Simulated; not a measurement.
**Li2O (Fm-3m): G0W0 and the treatment of frequencies and band sums**

```
CELL_PARAMETERS angstrom
0.00000 2.22915 2.22915
2.22915 0.00000 2.22915
2.22915 2.22915 0.00000
ATOMIC_POSITIONS crystal
O 0.00000 0.00000 0.00000
Li 0.25000 0.25000 0.25000
Li 0.75000 0.75000 0.75000
```

Held fixed:

| Property | Result |
| --- | --- |
| orbitals | PBE |
| datasets | hard PAW set made for 700 eV |
| k mesh | 4×4×4 |
| response cutoff | 200 eV |
| wave cutoff | 700 eV |

The gap is read from Γ to k = (0, -0.5, -0.5), linearised, between the Kohn-Sham band edges among the points solved. The direct gap is read between the top filled and lowest empty Kohn-Sham band at Γ. ε∞ is the electronic dielectric constant on this mesh. Runs with cut sums weigh the q → 0 term analytically. The completed-sum build treats it its own way, which on a coarse mesh shifts the gap as well.

```csv
treatment,KS gap (eV),G0W0 gap (eV),direct at Γ (eV),ε∞
"contour deformation, sums cut at 143 empty bands",5.19,7.62,8.70,2.8
"plasmon pole fitted at 22.31i eV, sums cut at 143 empty bands",5.19,7.52,8.60,2.8
"contour deformation, 59 empty bands and completed sums (trial build, its own q → 0 term)",5.19,8.16,9.08,2.8
```

Farthest from contour deformation, sums cut at 143 empty bands in the G0W0 gap: contour deformation, 59 empty bands and completed sums (trial build, its own q → 0 term) (+0.53 eV). The nearest differs by 0.107 eV.

The cell is a model at fixed atoms and needn't be the relaxed known crystal. Points k are given in fractions of the reciprocal vectors. The mesh is coarse, so these are values at the stated settings, not converged ones. Band sums or response are cut, so the gap isn't at its basis limit. The gap is read on the mesh, and the crystal's band edges can lie off it.
